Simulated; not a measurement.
Computed with DFT PBE, scalar-relativistic, plane waves, PAW. All cells share a 420 eV cutoff and Γ-centred k meshes spaced at most about 0.3 Å⁻¹ (about 0.25 or finer for metals, 2π included). No spin polarisation.

Each guess is relaxed in cell and atoms at zero pressure, on a coarse mesh first where it starts far from rest and then on a converged one. The steps can't lower the symmetry of the start, but it can rise. Energies are static (0 K, no zero-point motion).

Two unrelaxed guesses for Ga₂GeSe₃:

A.

Space group P6/mmm (No. 191). a = 6.079 Å, b = 6.079 Å, c = 4.618 Å, α = 90.00°, β = 90.00°, γ = 120.00°
```
atom  site  symmetry       x       y       z
  Ga    2c      -6m2  0.6667  0.3333  0.0000
  Ge    1a     6/mmm  0.0000  0.0000  0.0000
  Se    3g       mmm  0.5000  0.5000  0.5000
```

B.

Space group P4mm (No. 99). a = 4.263 Å, b = 4.263 Å, c = 7.560 Å, α = 90.00°, β = 90.00°, γ = 90.00°
| atom | site | symmetry | x | y | z |
| --- | --- | --- | --- | --- | --- |
| Ga | 2c | 2mm. | 0.5000 | 0.0000 | 0.9906 |
| Ge | 1b | 4mm | 0.5000 | 0.5000 | 0.7389 |
| Se | 2c | 2mm. | 0.5000 | 0.0000 | 0.4663 |
| Se | 1a | 4mm | 0.0000 | 0.0000 | 0.3478 |

Question: Which guess leads to the lower structure, and by how much?

Answer: B ends lower, by 259 meV/atom. A: P6/mmm at 24.6 Å³/atom → P6/mmm at 24.2 Å³/atom; B: P4mm at 22.9 Å³/atom → P4mm at 30.4 Å³/atom. The shortest distance is 2.65 Å (Se–Se) in the end of A and 2.50 Å (Ga–Se) in the end of B. End of A. Conventional cell: a = 5.307 Å, c = 5.958 Å. Around Ga lie 3 Ga at 3.06 Å, 3 Ge at 3.06 Å and 6 Se at 3.35 Å; around Ge lie 6 Ga at 3.06 Å; Se has 4 Se at 2.65 Å and 4 Ga at 3.35 Å. End of B. Conventional cell: a = 4.991 Å, c = 7.316 Å. Ga is surrounded by 3 Se at 2.50–2.64 Å and 2 Ge at 2.98 Å; Ge is surrounded by 4 Se at 2.64 Å and 4 Ga at 2.98 Å; around Se on a site of symmetry 2mm lie 1 Ga at 2.50 Å and 2 Ge at 2.64 Å; 1 more site not described.

Ends held by symmetry can be saddle points. Neither end is the lowest form computed: that has space group P-4m2 (No. 115) and lies 209 meV/atom below the better end. Even the lowest of the cells shown lies +0.04 eV/atom against the elements. No dispersion correction is applied, so the spacing and binding between layers, chains or molecules are poorly described (P4mm), and this can change margins and order among such cells. Some types were kept out of the candidates beforehand, so the set may lack a known form.
